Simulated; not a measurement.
## Which arrangement of a defect in cubic perovskite KNbO3 is lowest?

Calculated with an electronic-structure code (density functional theory, PAW, plane waves); no spin–orbit coupling unless a column names it. Supercell K6YNb8O24, charge 0, a = 7.973 Å, b = 7.973 Å, c = 7.973 Å, α = 90.00°, β = 90.00°, γ = 90.00°, the single k point (¼, ¼, ¼). All starts hold the same atoms, so total energies compare directly. Each was relaxed with PBEsol in a fixed cell; other functionals are single points on PBEsol atoms.

Starts (places in fractions of the cell):
- start 1: Y started on a K site and a K vacancy, 3.99 Å apart at the start at (0.500, 0.500, 0.500; 0.000, 0.500, 0.500)
- start 2: Y started on a K site and a K vacancy, 6.90 Å apart at the start at (0.500, 0.500, 0.500; 0.000, 0.000, 0.000)

Problem. Which start is likely to end lowest, and by about how much?

Solution. PBEsol: start 2, by 0.17 eV over the next; r²SCAN: start 2, by 0.20 eV over the next.

```csv
start,PBEsol energy above the lowest (eV),r²SCAN energy above the lowest (eV),"moment (μB, PBEsol)",nearest atoms at the end (Å)
start 1,0.17,0.20,1.0,"O 2.32, O 2.32, O 2.34, O 2.34"
start 2,0.00,0.00,1.0,"O 2.33, O 2.33, O 2.36, O 2.36"
```

The functionals agree on the lowest. By r²SCAN the Boltzmann weight of the second against the lowest is about 0.1 at 1000 K, before site counts and vibrations.

Nearest atoms count from the first placed atom, else from the first vacant site. Each end is a point of small forces, not tested as a minimum, and a lower structure may exist that no start reached. The ideal cubic host may itself distort, and open points of one kind can be equal by symmetry.

Wall-clock times with 39 atoms in the input: r2SCAN single point (2 runs), 6.1 to 7 s each; PBEsol relaxation (2 runs), 17 to 20 s each. They ran on one NVIDIA GB300 GPU, with 8 threads of Arm Neoverse V2. Launch command: `dft run in.yaml --threads 8 --pin off --max-ram 118750MiB --runs-dir r --events-out ev --progress --plain --backend cuda --devices 0,`. This isn't a like-for-like benchmark. The machines were shared with other jobs. The program was a development build.
